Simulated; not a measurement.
The calculation used DFT PBE, scalar-relativistic, plane waves, PAW. Settings: cutoff 420 eV, Γ-centred meshes spaced at most about 0.3 Å⁻¹, and about 0.25 Å⁻¹ or finer for metals (2π included), Gaussian smearing. No spin polarisation in the final relaxations.

These are static total energies at zero pressure.

Two forms of Si3Sn2 were relaxed alike.

A.

```cif
data_structure
_symmetry_space_group_name_H-M 'R-3m:H'
_symmetry_Int_Tables_number 166
_cell_length_a 3.8853
_cell_length_b 3.8853
_cell_length_c 25.0644
_cell_angle_alpha 90.000
_cell_angle_beta 90.000
_cell_angle_gamma 120.000
_cell_volume 327.68
loop_
_atom_site_label
_atom_site_type_symbol
_atom_site_symmetry_multiplicity
_atom_site_Wyckoff_symbol
_atom_site_fract_x
_atom_site_fract_y
_atom_site_fract_z
_atom_site_occupancy
Si1 Si 6 c 0.33333 0.66667 0.85129 1
Si2 Si 3 a 0.00000 0.00000 0.00000 1
Sn1 Sn 6 c 0.66667 0.33333 0.73137 1
```

B.

```cif
data_structure
_symmetry_space_group_name_H-M 'P-3m1'
_symmetry_Int_Tables_number 164
_cell_length_a 3.9024
_cell_length_b 3.9024
_cell_length_c 17.8048
_cell_angle_alpha 90.000
_cell_angle_beta 90.000
_cell_angle_gamma 120.000
_cell_volume 234.82
loop_
_atom_site_label
_atom_site_type_symbol
_atom_site_symmetry_multiplicity
_atom_site_Wyckoff_symbol
_atom_site_fract_x
_atom_site_fract_y
_atom_site_fract_z
_atom_site_occupancy
Si1 Si 2 d 0.33333 0.66667 0.44665 1
Si2 Si 2 d 0.33333 0.66667 0.59598 1
Si3 Si 2 d 0.33333 0.66667 0.83413 1
Sn1 Sn 2 d 0.33333 0.66667 0.07446 1
Sn2 Sn 2 d 0.33333 0.66667 0.25770 1
```

**Question.** Which is lower in energy, and by how much?

**Answer.** A is lower, by 27 meV/atom. A has space group R-3m (No. 166), 21.8 Å³/atom and no gap on its mesh; B has space group P-3m1 (No. 164), 23.5 Å³/atom and no gap. Counting Si atoms around Sn (those within 1.25 times the shortest such distance or 1.15 times the sum of covalent radii; a plus sign parts nearer from farther groups; a slash parts the counts of unlike sites), A has Sn 3+3 and B has Sn 3/3+4. Even the lower one lies +0.29 eV/atom against the reference forms of the elements (uncorrected), so neither is stable at this level. Both come from invented guesses.

No dispersion correction is applied, so the spacing and binding between layers, chains or molecules are poorly described (P-3m1), and this can change margins and order among such cells. Cells relaxed within their symmetry can be saddle points.

Of two of the runs behind this (PBE cell relaxation; inputs of 5 to 10 atoms), the shorter took 61 s of wall time and the longer 3.3 min, on one thread of Arm Neoverse V2. Launch command: `dft run input.yaml --threads 1 --pin off --max-ram 2560MiB --backend cpu --events-out ev --progress --plain --runs-dir out`. The hosts were shared with other jobs. The program was a development build.
